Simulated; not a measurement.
## Quadrupolar parameters in Li2SnH10O8

The cell is a refined structure from the COD, its atoms then relaxed with PBE in this cell.

```
CELL_PARAMETERS angstrom
6.10280 0.00000 0.00000
0.00000 10.47080 0.00000
-2.83997 0.00000 5.28566
ATOMIC_POSITIONS crystal
Li 0.82609 0.56492 0.15631
Li 0.17391 0.06492 0.34369
Li 0.17391 0.43508 0.84369
Li 0.82609 0.93508 0.65631
Sn 0.50000 0.50000 0.50000
Sn 0.50000 0.00000 0.00000
H 0.43074 0.62329 0.10956
H 0.56926 0.12329 0.39044
H 0.56926 0.37671 0.89044
H 0.43074 0.87671 0.60956
H 0.34688 0.29143 0.21240
H 0.65312 0.79143 0.28760
H 0.65312 0.70857 0.78760
H 0.34688 0.20857 0.71240
H 0.19753 0.69599 0.36979
H 0.80247 0.19599 0.13021
H 0.80247 0.30401 0.63021
H 0.19753 0.80401 0.86979
H 0.85651 0.37461 0.34904
H 0.14349 0.87461 0.15096
H 0.14349 0.62539 0.65096
H 0.85651 0.12539 0.84904
H 0.02223 0.36811 0.19530
H 0.97777 0.86811 0.30470
H 0.97777 0.63189 0.80470
H 0.02223 0.13189 0.69530
O 0.58736 0.61678 0.27080
O 0.41264 0.11678 0.22920
O 0.41264 0.38322 0.72920
O 0.58736 0.88322 0.77080
O 0.28376 0.38028 0.19053
O 0.71624 0.88028 0.30947
O 0.71624 0.61972 0.80947
O 0.28376 0.11972 0.69053
O 0.17306 0.60556 0.39974
O 0.82694 0.10556 0.10026
O 0.82694 0.39444 0.60026
O 0.17306 0.89444 0.89974
O 0.84790 0.36972 0.17641
O 0.15210 0.86972 0.32359
O 0.15210 0.63028 0.82359
O 0.84790 0.13028 0.67641
```

Sites (sets of like atoms) are named by element and the number of their first atom in this list.

Method: Kohn–Sham DFT, r2SCAN, plane waves and PAW, scalar-relativistic, 500 eV cutoff, Γ-centred 4×2×4 k-points, Fermi–Dirac smearing 0.02 eV.

V_zz is the principal component of the electric field gradient with the largest magnitude, η = (V_xx − V_yy)/V_zz and C_Q = eQV_zz/h. Directions are in the Cartesian axes of the cell vectors above, for the atom listed; none is given where the gradient is under 0.02 or η is above 0.95.

**Question.** Which values are expected at the nuclei?

**Answer.** 

```csv
site,first atom,first shell,V_zz (10²¹ V/m²),η,"direction of V_zz (x, y, z)"
Li,1,4 O at 1.95–2.05 Å; also 3 O at 3.20–3.32 Å,0.13,0.10,0.08 0.99 0.10
Sn,5,6 O at 2.09–2.11 Å,-3.74,0.83,0.34 0.72 -0.61
H7,7,1 O at 0.99 Å; also 1 O at 1.75 Å,3.21,0.08,0.50 -0.07 0.86
H11,11,1 O at 0.99 Å; also 1 O at 1.86 Å,3.21,0.05,-0.34 0.93 -0.13
H15,15,1 O at 0.99 Å; also 1 O at 1.84 Å,3.31,0.06,0.26 0.95 -0.16
H19,19,1 O at 1.01 Å; also 1 O at 1.61 Å,2.33,0.08,-0.42 0.03 0.91
H23,23,1 O at 1.02 Å; also 1 O at 1.61 Å,2.27,0.09,0.99 -0.03 0.11
O27,27,"1 H at 0.99 Å, 1 Li at 1.96 Å, 1 Sn at 2.09 Å; also 1 H at 1.86 Å, 1 Li at 3.23 Å",-9.67,0.96,–
O31,31,"1 H at 0.99 Å, 1 Li at 1.95 Å, 1 Sn at 2.11 Å; also 1 H at 1.61 Å",10.29,0.72,-0.24 0.96 0.10
O35,35,"1 H at 0.99 Å, 1 Li at 1.97 Å, 1 Sn at 2.10 Å; also 1 H at 1.61 Å, 1 Li at 3.20 Å",10.02,0.80,0.02 0.98 -0.22
O39,39,"2 H at 1.01–1.02 Å, 1 Li at 2.05 Å; also 2 H at 1.75–1.84 Å",-10.33,0.96,–
```

At H7, H11, H15, H19 and H23 V_zz points along its bond to O (within 2°) in each case.

The largest force is 0.5 eV/Å, so the atoms aren't at the calculated equilibrium and relaxing them would move these values. Without spin–orbit coupling (the program notes it for Sn) the gradients can shift by some per cent, and by up to a factor of two, as the program warns. With these PAW files V_zz is typically within 2 to 3 % of all-electron values, but misses above 10 % occur on Li, Sn. The lattice is static: at room temperature water may turn and average the couplings of its hydrogen. Where η is near 1 the sign of V_zz means little.

Hardware: 1 thread of Intel Xeon 6975P-C (Granite Rapids) (x86_64; 32 cores open to the job, memory cap 3.0 GiB, no GPU), a shared host with a load of 0.5 a core. Wall time 78 s, CPU time 77 s, peak memory 1.6 GiB.
